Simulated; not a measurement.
What strain does to AgI (wurtzite)

Wurtzite AgI, relaxed with r2SCAN. The symmetry is P6_3mc (No. 186, hexagonal); a = 4.651 Å, c = 7.599 Å in the conventional setting, 35.59 Å³ an atom. Ag has 4 I at 2.85 Å; I has 4 Ag at 2.85 Å.

The axes x, y and z are those of this cell:
```yaml
crystal:
  lattice:
    - [4.65087, 0.00000, 0.00000]
    - [-2.32544, 4.02777, 0.00000]
    - [0.00000, 0.00000, 7.59930]
  atoms:
    - { symbol: Ag, position: [0.33333, 0.66667, 0.00000] }
    - { symbol: Ag, position: [0.66667, 0.33333, 0.50000] }
    - { symbol: I, position: [0.33333, 0.66667, 0.37500] }
    - { symbol: I, position: [0.66667, 0.33333, 0.87500] }
```

Unstrained: The PBE gap is direct at Γ: 1.367 eV. The r2SCAN gap is direct at Γ: 1.861 eV. With HSE06 the gap is 2.531 eV and direct, at Γ. Meshes: PBE 6×6×4, r2SCAN 6×6×4, HSE06 6×6×2. Strains are changes of length per length. After each strain the atoms were relaxed again with r2SCAN in this cell and within any symmetry left, so distortions that break it or need a larger cell weren't tested; points keep the names that they have in the unstrained zone. The values are computed, spin-unpolarised, and not measurements.

Changes of the least gap in eV (an overlap counts as a negative gap):
```
                          strain  volume change (%)  space group     PBE  r2SCAN   HSE06  energy rise, r2SCAN (meV/atom)
         uniaxial +1.5 % along z               +1.5       P6_3mc  -0.010  -0.012  -0.010                             1.0
isotropic +1.0 % on every length               +3.0       P6_3mc  +0.000  -0.000  +0.004                             2.8
         uniaxial -3.0 % along x               -3.0       Cmc2_1  -0.033  -0.033  -0.042                             3.6
```

Uniaxial +1.5 % along z, other directions held. HSE06: the gap goes from 2.531 to 2.521 eV (-0.010 eV). Stress change with r2SCAN, compression positive: xx -0.34, yy -0.34, zz -0.59 GPa.

Isotropic +1.0 % on every length. HSE06: the gap goes from 2.531 to 2.536 eV (+0.004 eV); with r2SCAN the top three valence levels at Γ, grouped 2+1 from the top over 62 meV, become 2+1 over 57 meV. Stress change with r2SCAN, compression positive: xx -0.79, yy -0.79, zz -0.81 GPa. For HSE06, dE_g/d ln V = 0.1 eV over this step.

Uniaxial -3.0 % along x, other directions held. HSE06: the gap goes from 2.531 to 2.489 eV (-0.042 eV); with r2SCAN the top three valence levels at Γ, grouped 2+1 from the top over 62 meV, become 1+1+1 over 91 meV. Stress change with r2SCAN, compression positive: xx +1.10, yy +0.87, zz +0.78 GPa.

Spin-orbit coupling is left out, which matters wherever the heavy atoms make up the band edges.

The meshes of the hybrids are coarse, so their gaps aren't converged to the digits shown.

The splittings at Γ are without spin-orbit coupling, which is tenths of an eV in such compounds, regroups them and changes the shifts of the gap.

Wall-clock times with 4 atoms in the input: PBE single point (4 runs), 4.9 to 7.5 s each; r2SCAN single point (4 runs), 7.7 to 14 s each; HSE06 single point (4 runs), 96 s to 2.1 min each. They ran on 4 threads of Arm Neoverse V1. Launch command: `dft run input.yaml --threads 4 --pin off --max-ram 4608MiB --backend cpu --events-out ev --progress --plain --runs-dir out`. The times give a sense of scale, and aren't a controlled comparison. The hosts were shared, and the program was a development build.
